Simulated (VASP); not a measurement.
# H on Co(0001): binding against coverage, part 5 of 12

Aim: adsorption energy and work function of H on Co(0001) from low coverage to a full layer.

VASP 6.6.1, plane waves and PAW; the level of theory is named at each step.

Still holding for the runs below: The magnetic state follows from one typed start and may not be the lowest.

So far. Step 6 (The vacuum level, cell 1 x 1, k-mesh 12×12×1): The vacuum level lies 4.91 eV above the Fermi level at the upper face; the two faces differ by 0.06 eV, the step that the slab's dipole of -0.002 e·Å makes. Step 7 (Relaxing the adsorbate, coverage 1/1, k-mesh 12×12×1): The run ended after 11 ionic steps, 0.047 eV below its first step, once the forces on the free atoms met EDIFFG = -0.03.

### Step 8. The vacuum level with the adsorbate, coverage 1/1, k-mesh 12×12×1

Level of this step: PBE, spin-polarised from a ferromagnetic start; plane waves and PAW (Co, H) (VASP).

A static run like the clean slab's shows how the vacuum level shifts, by charge transfer, by any dipole of the adsorbate and by the slab's own rearrangement.

Input file INCAR:

```
SYSTEM = Co4H
PREC = Normal
ENCUT = 320
EDIFF = 1E-06
NELM = 120
ISMEAR = 1
SIGMA = 0.15
LREAL = .FALSE.
ALGO = Fast
GGA = PE
NBANDS = 32
ISPIN = 2
MAGMOM = 2 2 2 2 0
LASPH = .TRUE.
LMAXMIX = 4
LORBIT = 11
LWAVE = .FALSE.
LCHARG = .FALSE.
KPAR = 8
IDIPOL = 3
LDIPOL = .TRUE.
DIPOL = 0.5 0.5 0.538
LVHAR = .TRUE.
LVACPOTAV = .TRUE.
```

Input file POSCAR:

```
Co4H
1.0
    2.4880051211      0.0000000000      0.0000000000
    1.2440025606      2.1546756396      0.0000000000
    0.0000000000      0.0000000000     21.0369379516
Co H
4 1
Selective dynamics
Direct
    0.6666666700      0.6666666700      0.3565157600  F F F
    0.0000000000      0.0000000000      0.4521719200  F F F
    0.6666666700      0.6666666700      0.5489565628  T T T
    0.0000000000      0.0000000000      0.6434978521  T T T
    0.3333333300      0.3333333300      0.6869943338  T T T
```

Input file KPOINTS:

```
Automatic mesh
0
Gamma
12 12 1
0 0 0
```

Potentials, in the order of the species: Co and H (PBE family, release 64).

Command:

```console
> mpirun -np 8 vasp_std
```

Output:

```text
[... set-up lines as in an earlier step ...]
 entering main loop
       N       E                     dE             d eps       ncg     rms          rms(c)
DAV:   1     0.214625337200E+03    0.21463E+03   -0.12252E+04  2432   0.852E+02
DAV:   2    -0.215741513671E+02   -0.23620E+03   -0.21886E+03  2544   0.239E+02
DAV:   3    -0.347551105665E+02   -0.13181E+02   -0.12868E+02  2848   0.788E+01
DAV:   4    -0.349238722407E+02   -0.16876E+00   -0.16871E+00  2792   0.959E+00
DAV:   5    -0.349302352230E+02   -0.63630E-02   -0.63629E-02  3784   0.126E+00    0.215E+01
RMM:   6    -0.409732284566E+02   -0.60430E+01   -0.34811E+01  2861   0.529E+01    0.317E+01
RMM:   7    -0.574662410167E+02   -0.16493E+02   -0.58950E+00  2843   0.152E+01    0.562E+01
RMM:   8    -0.337080736155E+02    0.23758E+02   -0.31060E+00  2890   0.148E+01    0.285E+01
RMM:   9    -0.326304097048E+02    0.10777E+01   -0.33182E+00  2885   0.150E+01    0.253E+01
RMM:  10    -0.314461515368E+02    0.11843E+01   -0.28859E+00  2904   0.138E+01    0.277E+01
RMM:  11    -0.313480766545E+02    0.98075E-01   -0.17018E+00  2861   0.106E+01    0.254E+01
RMM:  12    -0.287041970445E+02    0.26439E+01   -0.88377E-01  2852   0.839E+00    0.125E+01
RMM:  13    -0.289431119935E+02   -0.23891E+00   -0.45396E-01  2883   0.462E+00    0.607E+00
RMM:  14    -0.291865259589E+02   -0.24341E+00   -0.15585E-01  2815   0.231E+00    0.371E+00
RMM:  15    -0.299837914795E+02   -0.79727E+00   -0.57367E-01  3173   0.358E+00    0.230E+00
RMM:  16    -0.303000547874E+02   -0.31626E+00   -0.20424E-01  3063   0.184E+00    0.239E+00
RMM:  17    -0.304032080432E+02   -0.10315E+00   -0.63450E-02  2990   0.937E-01    0.207E+00
RMM:  18    -0.304514609644E+02   -0.48253E-01   -0.34447E-02  3025   0.752E-01    0.173E+00
RMM:  19    -0.304510196445E+02    0.44132E-03   -0.48313E-03  2935   0.368E-01    0.120E+00
RMM:  20    -0.304316633580E+02    0.19356E-01   -0.43377E-03  3005   0.337E-01    0.896E-01
RMM:  21    -0.303996048415E+02    0.32059E-01   -0.80861E-03  3123   0.418E-01    0.613E-01
RMM:  22    -0.304345637661E+02   -0.34959E-01   -0.35872E-03  3054   0.370E-01    0.365E-01
RMM:  23    -0.304541860959E+02   -0.19622E-01   -0.18266E-03  3020   0.218E-01    0.471E-01
RMM:  24    -0.304556816208E+02   -0.14955E-02   -0.14406E-03  3045   0.191E-01    0.312E-01
RMM:  25    -0.305000706032E+02   -0.44389E-01   -0.39268E-03  3266   0.214E-01    0.119E-01
RMM:  26    -0.305575930765E+02   -0.57522E-01   -0.38193E-03  3315   0.218E-01    0.155E-01
RMM:  27    -0.305913707663E+02   -0.33778E-01   -0.14820E-03  3165   0.141E-01    0.974E-02
RMM:  28    -0.305971531351E+02   -0.57824E-02   -0.32612E-04  3050   0.693E-02    0.761E-02
RMM:  29    -0.305983152610E+02   -0.11621E-02   -0.70284E-05  3025   0.378E-02    0.548E-02
RMM:  30    -0.305984462001E+02   -0.13094E-03   -0.13751E-05  2830   0.175E-02    0.423E-02
RMM:  31    -0.305985302460E+02   -0.84046E-04   -0.64255E-06  2761   0.145E-02    0.272E-02
RMM:  32    -0.305986236312E+02   -0.93385E-04   -0.91059E-06  2848   0.154E-02    0.963E-03
RMM:  33    -0.305986858437E+02   -0.62213E-04   -0.36892E-06  2442   0.909E-03    0.779E-03
RMM:  34    -0.305987532864E+02   -0.67443E-04   -0.25981E-06  2347   0.697E-03    0.681E-03
RMM:  35    -0.305988025903E+02   -0.49304E-04   -0.85909E-07  2179   0.403E-03    0.865E-03
RMM:  36    -0.305988315876E+02   -0.28997E-04   -0.42366E-07  2090   0.339E-03    0.582E-03
RMM:  37    -0.305988451045E+02   -0.13517E-04   -0.19259E-07  2003   0.289E-03    0.447E-03
RMM:  38    -0.305988512925E+02   -0.61880E-05   -0.10202E-07  1790   0.209E-03    0.288E-03
RMM:  39    -0.305988549821E+02   -0.36896E-05   -0.88100E-08  1882   0.220E-03    0.198E-03
RMM:  40    -0.305988558171E+02   -0.83495E-06   -0.28991E-08  1538   0.140E-03
 [... a notice as in an earlier step ...]

   1 F= -.30598856E+02 E0= -.30598270E+02  d E =-.175802E-02  mag=     6.4879
```

Wall time 38 s (8 MPI ranks of AMD EPYC 7R43, shared host); peak memory 1.3 GiB; 4 min of CPU time.

Parts of OUTCAR (step 8):

```text
   NELECT =      37.0000    total number of electrons

 dipolmoment           0.000000      0.000000     -0.003700 electrons x Angstroem

 E-fermi :   1.1579

 spin component 1
 k-point     1 :       0.0000    0.0000    0.0000
  band No.  band energies     occupation
    ...
     21       0.0935      1.00000
     22       0.0935      1.00000
     23       0.2016      1.00000
     24       0.2016      1.00000
     25       0.9348      1.02821
     26       5.5161      0.00000
     27       5.8597      0.00000
     28       6.9619      0.00000
     29       7.9418      0.00000
     30       9.9111      0.00000
    ...

 k-point     2 :       0.0833    0.0000    0.0000
  band No.  band energies     occupation
    ...
     20      -0.2725      1.00000
     21      -0.0814      1.00000
     22       0.0904      1.00000
     23       0.2202      1.00000
     24       0.5449      1.00000
     25       1.7282     -0.00000
     26       5.7376      0.00000
     27       6.0736      0.00000
     28       7.1885      0.00000
     29       8.1129      0.00000
    ...

  Total       -0.5889154     -0.5889154     -0.6766745     -0.0000000      0.0000000      0.0000000
  in kB       -8.3665761     -8.3665761     -9.6133492     -0.0000000      0.0000000      0.0000000
  external PRESSURE =      -8.7821671 kB  Pullay stress =       0.0000000 kB

 POSITION                                       TOTAL-FORCE (eV/Angst)
 -----------------------------------------------------------------------------------
      2.48801      1.43645      7.50000        -0.000000      0.000000      0.283954
      0.00000      0.00000      9.51231        -0.000000     -0.000000     -0.287968
      2.48801      1.43645     11.54837         0.000000      0.000000     -0.015472
      0.00000      0.00000     13.53722         0.000000      0.000000      0.020315
      1.24400      0.71823     14.45226        -0.000000     -0.000000     -0.000830
 -----------------------------------------------------------------------------------
    total drift:                                0.000012      0.000007      0.001068

  FREE ENERGIE OF THE ION-ELECTRON SYSTEM (eV)
  ---------------------------------------------------
  free  energy   TOTEN  =       -30.5988558171 eV

  energy  without entropy=      -30.5970977947  energy(sigma->0) =      -30.59826981

 vacuum level on the upper side and lower side of the slab         6.033         6.150

[... 9 parts as in an earlier step ...]

[... 14 further parts left out ...]
```

This step gave:

```
electronic cycles                          : 40
Fermi energy                               : 1.158 eV
dipole moment                              : 0, 0, -0.0037 e·Å
vacuum levels                              : 6.038, 6.161 eV
work functions of the upper and lower face : 4.880, 5.003 eV
```

Zero at the Fermi level. The planar average of the electrostatic potential by height:

height (Å), planar average of the electrostatic potential (eV) and a bar from the least value:
```
      0.0        4.9 ##############################
      0.5        4.9 ##############################
      1.0        5.0 ##############################
      1.5        5.0 ##############################
      2.0        5.0 ##############################
      2.5        5.0 ##############################
      3.0        5.0 ##############################
      3.5        5.0 ##############################
      4.0        5.0 ##############################
      4.5        5.0 ##############################
      5.0        4.9 ##############################
      5.5        4.7 ##############################
      6.0        3.9 #############################
      6.5        1.1 ##########################
      7.0       -9.1 ##############
      7.5      -22.1 
      8.0       -9.1 ##############
      8.5       -1.0 #######################
      9.0       -8.8 ###############
      9.5      -22.2 
     10.0       -9.7 ##############
     10.5       -0.7 ########################
     11.0       -7.6 ################
     11.5      -22.2 
     12.0      -11.1 ############
     12.5       -1.1 #######################
     13.0       -8.0 ################
     13.5      -22.3 
     14.0      -11.5 ############
     14.5       -2.4 ######################
     15.0        2.9 ############################
     15.5        4.4 #############################
     16.0        4.8 ##############################
     16.5        4.9 ##############################
     17.0        4.9 ##############################
     17.5        4.9 ##############################
     18.0        4.9 ##############################
     18.5        4.9 ##############################
     19.0        4.9 ##############################
     19.5        4.9 ##############################
     20.0        4.9 ##############################
     20.5        4.9 ##############################
```

Force by atom:

```csv
atom,x (eV/Å),y (eV/Å),z (eV/Å),size
Co1,0.000,0.000,0.284,0.284
Co2,0.000,0.000,-0.288,0.288
Co3,0.000,0.000,-0.015,0.015
Co4,0.000,0.000,0.020,0.020
H5,0.000,0.000,-0.001,0.001
```

At the end the adsorbate's closest contact with the slab is H-Co at 1.70 Å, 1.44 Å to the side of the slab's atom, and its lowest atom lies 0.92 Å above the highest atom of the slab.

The vacuum level lies 4.88 eV above the Fermi level at the upper face; the two faces differ by 0.12 eV, the step that the slab's dipole of -0.004 e·Å makes.

The program found no field-free point at its default tolerance, and its printed vacuum level lies off the flat part of the planar average, by -0.01 eV at the upper face; the levels here are read from the flat part.

### Step 9. Relaxing the slab, cell 2 x 2, k-mesh 6×6×1

This step: PBE, spin-polarised from a ferromagnetic start; plane waves and PAW (Co) (VASP 6.6.1).

System of this step: Co(0001). The cell holds 16 atoms: 16 Co. Its edges and angles: a = 4.976 Å, b = 4.976 Å, c = 21.037 Å, α = 90.0°, β = 90.0°, γ = 60.0°. It derives from Co. 4 layers of hcp Co, cut at this functional's lattice. Vacuum lies along c.

Input file INCAR:

```
SYSTEM = Co
PREC = Normal
ENCUT = 320
EDIFF = 1E-05
NELM = 120
ISMEAR = 1
SIGMA = 0.15
LREAL = Auto
ALGO = Fast
GGA = PE
NBANDS = 116
ISPIN = 2
MAGMOM = 2 2 2 2 2 2 2 2 2 2 2 2 2 2 2 2
LASPH = .TRUE.
LMAXMIX = 4
LORBIT = 11
LWAVE = .FALSE.
LCHARG = .FALSE.
KPAR = 4
NCORE = 2
IBRION = 2
NSW = 30
ISIF = 2
EDIFFG = -0.03
POTIM = 0.4
MAXMIX = 40
IDIPOL = 3
LDIPOL = .TRUE.
DIPOL = 0.5 0.5 0.5
```

Input file POSCAR:

```
Co
1.0
    4.9760102422      0.0000000000      0.0000000000
    2.4880051211      4.3093512792      0.0000000000
    0.0000000000      0.0000000000     21.0369379516
Co
16
Selective dynamics
Direct
    0.8333333300      0.3333333300      0.3565157600  F F F
    0.3333333300      0.3333333300      0.3565157600  F F F
    0.8333333300      0.8333333300      0.3565157600  F F F
    0.3333333300      0.8333333300      0.3565157600  F F F
    0.0000000000      0.0000000000      0.4521719200  F F F
    0.5000000000      0.0000000000      0.4521719200  F F F
    0.0000000000      0.5000000000      0.4521719200  F F F
    0.5000000000      0.5000000000      0.4521719200  F F F
    0.8333333300      0.3333333300      0.5478280800  T T T
    0.3333333300      0.3333333300      0.5478280800  T T T
    0.8333333300      0.8333333300      0.5478280800  T T T
    0.3333333300      0.8333333300      0.5478280800  T T T
    0.0000000000      0.0000000000      0.6434842400  T T T
    0.5000000000      0.0000000000      0.6434842400  T T T
    0.0000000000      0.5000000000      0.6434842400  T T T
    0.5000000000      0.5000000000      0.6434842400  T T T
```

Input file KPOINTS:

```
Automatic mesh
0
Gamma
6 6 1
0 0 0
```

Potentials, in the order of the species: Co (PBE family, release 64).

Command:

```console
> mpirun -np 8 vasp_std
```

Output:

```text
[banner, memory and clock lines left out]
running    8 mpi-ranks, on    1 nodes
[...]
LDA part: xc-table for (Slater+PW92), standard interpolation
 POSCAR, INCAR and KPOINTS ok, starting setup
[...]
entering main loop
       N       E                     dE             d eps       ncg     rms          rms(c)
DAV:   1     0.931422053687E+03    0.93142E+03   -0.46497E+04  3264   0.929E+02
DAV:   2    -0.427383176114E+02   -0.97416E+03   -0.89647E+03  3248   0.261E+02
DAV:   3    -0.120735013937E+03   -0.77997E+02   -0.70465E+02  3472   0.102E+02
DAV:   4    -0.122528203212E+03   -0.17932E+01   -0.17851E+01  3564   0.183E+01
[...]
RMM:  32    -0.106919571549E+03   -0.25713E-04   -0.10423E-06  1848   0.371E-03    0.144E-03
RMM:  33    -0.106919584188E+03   -0.12639E-04   -0.44908E-07  1727   0.273E-03    0.165E-03
RMM:  34    -0.106919587807E+03   -0.36185E-05   -0.22065E-07  1473   0.220E-03
   1 F= -.10691959E+03 E0= -.10692335E+03  d E =-.106920E+03  mag=    27.1082
[... from here on, the cycles between the ionic steps are left out ...]
   2 F= -.10697789E+03 E0= -.10698194E+03  d E =-.583039E-01  mag=    27.1560
   3 F= -.10699667E+03 E0= -.10700107E+03  d E =-.770872E-01  mag=    27.1932
   4 F= -.10699664E+03 E0= -.10700103E+03  d E =-.770547E-01  mag=    27.1919
   5 F= -.10699695E+03 E0= -.10700137E+03  d E =-.309879E-03  mag=    27.1930
   6 F= -.10699772E+03 E0= -.10700224E+03  d E =-.107945E-02  mag=    27.1975
[...]
reached required accuracy - stopping structural energy minimisation
```

It took 4.6 min on 8 MPI ranks; peak memory 1.9 GiB; 29 min of CPU time.

Parts of OUTCAR (step 9):

```text
  Total       -5.3807191     -5.3807191     -3.0424602     -0.0000000      0.0000000      0.0000000
  in kB      -19.1106392    -19.1106392    -10.8058716     -0.0000000      0.0000000      0.0000000
  external PRESSURE =     -16.3423834 kB  Pullay stress =       0.0000000 kB

 POSITION                                       TOTAL-FORCE (eV/Angst)
 -----------------------------------------------------------------------------------
      4.97601      1.43645      7.50000         0.000000     -0.000000      0.398203
      2.48801      1.43645      7.50000         0.000000     -0.000000      0.398203
      6.22001      3.59113      7.50000         0.000000      0.000000      0.398203
      3.73201      3.59113      7.50000         0.000000     -0.000000      0.398203
      0.00000      0.00000      9.51231        -0.000000     -0.000000     -0.439821
      2.48801      0.00000      9.51231        -0.000000     -0.000000     -0.439821
      1.24400      2.15468      9.51231        -0.000000     -0.000000     -0.439821
      3.73201      2.15468      9.51231        -0.000000      0.000000     -0.439821
      4.97601      1.43645     11.57268         0.000000      0.000000      0.027783
      2.48801      1.43645     11.57268        -0.000000      0.000000      0.027783
      6.22001      3.59113     11.57268         0.000000      0.000000      0.027783
      3.73201      3.59113     11.57268         0.000000      0.000000      0.027783
      4.97601      0.00000     13.51626        -0.000000     -0.000000      0.013835
      4.97601      4.30935     13.51626        -0.000000      0.000000      0.013835
      1.24400      2.15468     13.51626        -0.000000     -0.000000      0.013835
      3.73201      2.15468     13.51626         0.000000     -0.000000      0.013835
 -----------------------------------------------------------------------------------
    total drift:                               -0.000008     -0.000005      0.024879

  FREE ENERGIE OF THE ION-ELECTRON SYSTEM (eV)
  ---------------------------------------------------
  free  energy   TOTEN  =      -106.9977219742 eV

  energy  without entropy=     -107.0112804677  energy(sigma->0) =     -107.00224147

 magnetization (x)
# of ion       s       p       d       tot
------------------------------------------
    1       -0.012  -0.044   1.802   1.746
    2       -0.012  -0.044   1.802   1.746
    3       -0.012  -0.044   1.802   1.746
    4       -0.012  -0.044   1.802   1.746
    5       -0.013  -0.051   1.769   1.705
    6       -0.013  -0.051   1.769   1.705
    7       -0.013  -0.051   1.769   1.705
    8       -0.013  -0.051   1.769   1.705
    9       -0.013  -0.052   1.758   1.694
   10       -0.013  -0.052   1.758   1.694
   11       -0.013  -0.052   1.758   1.694
   12       -0.013  -0.052   1.758   1.694
   13       -0.012  -0.044   1.785   1.729
[...]
--------------------------------------------------
tot         -0.201  -0.762  28.459  27.496

[... 1 part as in an earlier step ...]

[... 3 further parts left out ...]
[key lines of the parts left out:]
E-fermi :   1.0304
```

The steps of the relaxation:

```csv
step,energy less that of the first step (eV),largest force (eV/Å)
1,0.0000,0.6008
2,-0.0583,0.3170
3,-0.0771,0.0370
4,-0.0771,0.0419
5,-0.0774,0.0326
6,-0.0781,0.0278
```

The atoms that moved most (Å):

```csv
atom,dx,dy,dz,length
Co9,0.000,0.000,0.048,0.048
Co10,0.000,0.000,0.048,0.048
Co11,0.000,0.000,0.048,0.048
Co12,0.000,0.000,0.048,0.048
Co13,0.000,0.000,-0.021,0.021
Co14,0.000,0.000,-0.021,0.021
Co15,0.000,0.000,-0.021,0.021
Co16,0.000,0.000,-0.021,0.021
```

Final coordinates:

```
Co
1.0
     4.97601    0.00000    0.00000
     2.48801    4.30935    0.00000
     0.00000    0.00000   21.03694
Co
16
Direct
  0.83333 0.33333 0.35652
  0.33333 0.33333 0.35652
  0.83333 0.83333 0.35652
  0.33333 0.83333 0.35652
  0.00000 0.00000 0.45217
  0.50000 0.00000 0.45217
  0.00000 0.50000 0.45217
  0.50000 0.50000 0.45217
  0.83333 0.33333 0.55011
  0.33333 0.33333 0.55011
  0.83333 0.83333 0.55011
  0.33333 0.83333 0.55011
  0.00000 0.00000 0.64250
  0.50000 0.00000 0.64250
  0.00000 0.50000 0.64250
  0.50000 0.50000 0.64250
```

Spin moment in the PAW sphere by atom:

```csv
atom,spin moment in the PAW sphere (μB)
Co1,1.75
Co2,1.75
Co3,1.75
Co4,1.75
Co5,1.71
Co6,1.71
Co7,1.71
Co8,1.71
Co9,1.69
Co10,1.69
Co11,1.69
Co12,1.69
Co13,1.73
Co14,1.73
Co15,1.73
Co16,1.73
```

The run ended after 6 ionic steps, 0.078 eV below its first step, once the forces on the free atoms met EDIFFG = -0.03.

(Part 5 of 12 ends here.)

[Lines on the potential files, build, host, timing and source positions are cut from VASP's logs without a mark.]

[Logs are printed without paths, hosts, clocks, repeated set-up lines and the standing remarks that a program may print on its own settings, such as how far it seeks lower states.]

[Hosts, paths, dates, database ids (printed as entryN), source tags and the programs' standing remarks are cut or masked in the printed files.]

[Runs that stopped without an error message from VASP are left out.]

[In band tables of VASP the shares of atoms and orbitals are scaled to a sum of 1 inside the atoms' spheres.]
